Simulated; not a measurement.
Al2GaN3, ordered on the zincblende lattice (I-4m2) with 6 atoms a cell at its r2SCAN geometry, run at 3 levels of theory. (Calculated; non-magnetic; the phase may be known or hypothetical.)

The PBE+SOC input:
```yaml
crystal:
  lattice:
    - [-1.5615200361, 1.5615200361, 6.6045035636]
    - [1.5615200361, -1.5615200361, 6.6045035636]
    - [1.5615200361, 1.5615200361, -6.6045035636]
  atoms:
    - { symbol: Al, position: [0.831598488, 0.831598488, 0.0] }
    - { symbol: "N", position: [0.25, 0.75, 0.5] }
    - { symbol: Al, position: [0.168401512, 0.168401512, 0.0] }
    - { symbol: "N", position: [0.5877499498, 0.0877499498, 0.5] }
    - { symbol: Ga, position: [0.5, 0.5, 0.0] }
    - { symbol: "N", position: [0.9122500502, 0.4122500502, 0.5] }
kpoints:
  mp_grid: { grid: [12, 12, 12] }
  band_path:
    path:
      - [0.0, 0.0, 0.0]
      - [0.0, 0.0, 0.5]
      - [0.25, 0.25, 0.25]
      - [0.0, 0.5, 0.0]
      - [0.5, 0.5, -0.5]
      - [0.2639750951, 0.7360249049, -0.2639750951]
      - [-0.2639750951, 0.2639750951, 0.2639750951]
      - [-0.0279501903, 0.0279501903, 0.5]
      - [0.5, 0.5, -0.0279501903]
    npoints: 1
hamiltonian:
  xc: pbe
scf:
  occupations: { method: fixed }
  n_extra_bands: 10
magnetization:
  noncollinear: true
  spin_orbit: true
output:
  forces: true
  stress: true
  eigenvalues: true
```

Main results, then, where recorded, the levels near the gap in eV from the Fermi energy (columns number the bands from 0), one row a point of the path (Γ, X, P, N, M, S, S₀, R, G):
```
Crystal: 6 atoms, lattice volume = 64.416 Å³
Symmetry: 8 space group operations + 8 with time reversal
Magnetic group: BNS 119.316 (UNI 976)
```
```
Basis set: ecut = 420 eV, 1275 PW (Γ), FFT grids on a1+a3, a2+a3, a3
Bands: 44, of which v1, the nominal top of the filled ones, is band 34 counted from 1 (33 counted from 0)
k-points: 163 of 1728 (time reversal used)
Free energy (F): -6016.371953 eV
Fermi energy:    7.998379 eV
--- Forces (eV/Å), atoms counted from 1 ---
  atom   1  Al      0.00000      0.00000    -0.02290
  atom   2  N       0.00000      0.00000      0.00000
  atom   3  Al      0.00000      0.00000      0.02290
  atom   4  N       0.00000      0.00000      0.08612
  atom   5  Ga      0.00000      0.00000      0.00000
  atom   6  N       0.00000      0.00000    -0.08612
--- Stress (GPa, compression-positive) ---
        5.179753       0.000000       0.000000
        0.000000       5.179753       0.000000
        0.000000       0.000000       5.125618
  P = ⅓ Tr σ = 5.1617 GPa (51.617 kbar)
```
```tsv
band_28	band_29	band_30	band_31	band_32	band_33	band_34	band_35	band_36	band_37	band_38	band_39
-0.131	-0.131	-0.011	-0.011	0.000	0.000	3.219	3.219	4.583	4.583	4.808	4.808
-2.812	-2.812	-2.136	-2.136	-2.102	-2.102	3.270	3.270	5.194	5.194	5.363	5.363
-2.479	-2.478	-2.362	-2.356	-2.296	-2.292	3.726	3.746	4.079	4.082	6.129	6.132
-0.845	-0.845	-0.678	-0.678	-0.473	-0.473	5.997	5.997	7.199	7.199	7.974	7.974
-0.901	-0.901	-0.415	-0.415	-0.404	-0.404	3.406	3.406	4.883	4.883	5.346	5.346
-0.898	-0.893	-0.818	-0.818	-0.456	-0.454	5.967	5.969	6.901	6.917	7.522	7.529
-0.898	-0.893	-0.818	-0.818	-0.456	-0.454	5.967	5.969	6.901	6.917	7.522	7.529
-2.733	-2.731	-2.174	-2.166	-2.135	-2.133	3.342	3.346	5.226	5.227	5.392	5.392
-2.733	-2.731	-2.174	-2.166	-2.135	-2.133	3.342	3.346	5.226	5.227	5.392	5.392
```

PBE+SOC gives a direct gap of 3.22 eV at Γ.

**Question.** Another run on the same cell gave
```
Basis set: ecut = 420 eV, 1275 PW (Γ), FFT grids on a1+a3, a2+a3, a3
Bands: 22, of which v1, the nominal top of the filled ones, is band 17 counted from 1 (16 counted from 0)
k-points: 30 of 216 (time reversal used)
hybrid outer 1: dexx = +1.466e-2 eV, tail = 4.24e-5 eV
hybrid outer 2: dexx = +6.535e-7 eV, tail = 2.10e-8 eV, Δε = 2.94e-3 eV, ΔF = 8.98e-4 eV/Å
Free energy (F): -6017.700468 eV
Fermi energy:    7.098135 eV
--- Forces (eV/Å), atoms counted from 1 ---
  atom   1  Al      0.00000      0.00000    -0.03034
  atom   2  N       0.00000      0.00000      0.00000
  atom   3  Al      0.00000      0.00000      0.03034
  atom   4  N       0.00000      0.00000    -0.02573
  atom   5  Ga      0.00000      0.00000      0.00000
  atom   6  N       0.00000      0.00000      0.02573
--- Stress (GPa, compression-positive) ---
       -0.409915       0.000000       0.000000
        0.000000      -0.409915       0.000000
        0.000000       0.000000      -0.462009
  P = ⅓ Tr σ = -0.4273 GPa (-4.273 kbar)
```
```tsv
band_14	band_15	band_16	band_17	band_18	band_19
-0.121	0.000	0.000	4.558	5.880	6.072
-2.988	-2.308	-2.277	4.457	6.492	6.643
-2.656	-2.533	-2.471	4.958	5.276	7.484
-0.959	-0.729	-0.467	7.543	8.715	9.553
-0.981	-0.433	-0.433	4.586	6.307	6.739
-0.955	-0.912	-0.450	7.525	8.379	8.997
-0.955	-0.912	-0.450	7.525	8.379	8.997
-2.914	-2.342	-2.311	4.533	6.528	6.675
-2.914	-2.342	-2.311	4.533	6.528	6.675
```
Which level of theory and mesh gave it?

**Answer.** It is HSE06, judged by the exchange loop and the size of the gap (a near hybrid could fit too), on 6×6×6; the blocks that differ from the first input, but for the band path:
```yaml
kpoints:
  mp_grid: { grid: [6, 6, 6] }
hamiltonian:
  xc: hse06
scf:
  occupations: { method: fixed }
  n_extra_bands: 5
```
(magnetization left out)
With HSE06 the valence top lies at Γ and the conduction bottom at X, 4.46 eV higher; the smallest vertical gap, at Γ, is 4.56 eV. The mean stress, -0.4 GPa, is small, and the program warns that its thresholds are loose for a hybrid's stress.

PBE0. Against the first input these blocks differ (the band path and keys that only write files left aside):
```yaml
kpoints:
  mp_grid: { grid: [6, 6, 6] }
hamiltonian:
  xc: pbe0
scf:
  occupations: { method: fixed }
  n_extra_bands: 5
```
(magnetization left out)

```
Basis set: ecut = 420 eV, 1275 PW (Γ), FFT grids on a1−a2, a2, a1+a3
Bands: 22, of which v1, the nominal top of the filled ones, is band 17 counted from 1 (16 counted from 0)
k-points: 30 of 216 (time reversal used)
hybrid outer 1: dexx = +1.943e-2 eV, tail = 4.63e-5 eV
hybrid outer 2: dexx = +8.241e-7 eV, tail = 2.76e-8 eV, Δε = 3.37e-3 eV, ΔF = 9.62e-4 eV/Å
Free energy (F): -6018.274493 eV
Fermi energy:    6.718750 eV
--- Forces (eV/Å), atoms counted from 1 ---
  atom   1  Al      0.00000      0.00000    -0.02943
  atom   2  N       0.00000      0.00000      0.00000
  atom   3  Al      0.00000      0.00000      0.02943
  atom   4  N       0.00000      0.00000    -0.02940
  atom   5  Ga      0.00000      0.00000      0.00000
  atom   6  N       0.00000      0.00000      0.02940
--- Stress (GPa, compression-positive) ---
       -0.513034       0.000000       0.000000
        0.000000      -0.513034       0.000000
        0.000000       0.000000      -0.568292
  P = ⅓ Tr σ = -0.5315 GPa (-5.315 kbar)
```
```tsv
band_14	band_15	band_16	band_17	band_18	band_19
-0.120	0.000	0.000	5.270	6.622	6.814
-3.017	-2.321	-2.291	5.186	7.243	7.395
-2.675	-2.549	-2.490	5.693	6.015	8.243
-0.972	-0.738	-0.473	8.288	9.474	10.318
-0.994	-0.439	-0.439	5.318	7.055	7.481
-0.966	-0.925	-0.456	8.270	9.131	9.755
-0.966	-0.925	-0.456	8.270	9.131	9.755
-2.941	-2.356	-2.326	5.263	7.279	7.427
-2.941	-2.356	-2.326	5.263	7.279	7.427
```

With PBE0 the valence top lies at Γ and the conduction bottom at X, 5.19 eV higher; the smallest vertical gap, at Γ, is 5.27 eV. With the atoms held, the mean pressure is -0.5 GPa (compression positive). (The program warns that its thresholds are loose for a hybrid's stress.)

Small level splittings and stresses of the hybrids carry the error of their coarser meshes.

Totals of different functionals, or with and without spin-orbit coupling, can't be compared.

Only the levels marked +SOC include spin-orbit coupling.

Cost: 6 timed runs behind this (inputs of 6 atoms) took 8.7 s to 2 min of wall time each (median 49 s), on 4 threads of Arm Neoverse V2. Among them: PBE band structure, 8.7 s; PBE relaxation, 41 s; r2SCAN relaxation, 57 s; PBE0 single point, 1.9 min; HSE06 single point, 2 min. Launch command: `dft run input.yaml --threads 4 --pin off --max-ram 6451MiB --backend cpu --events-out ev --progress --plain --runs-dir out`. This isn't a like-for-like benchmark. The hosts were shared, and the program was a development build.
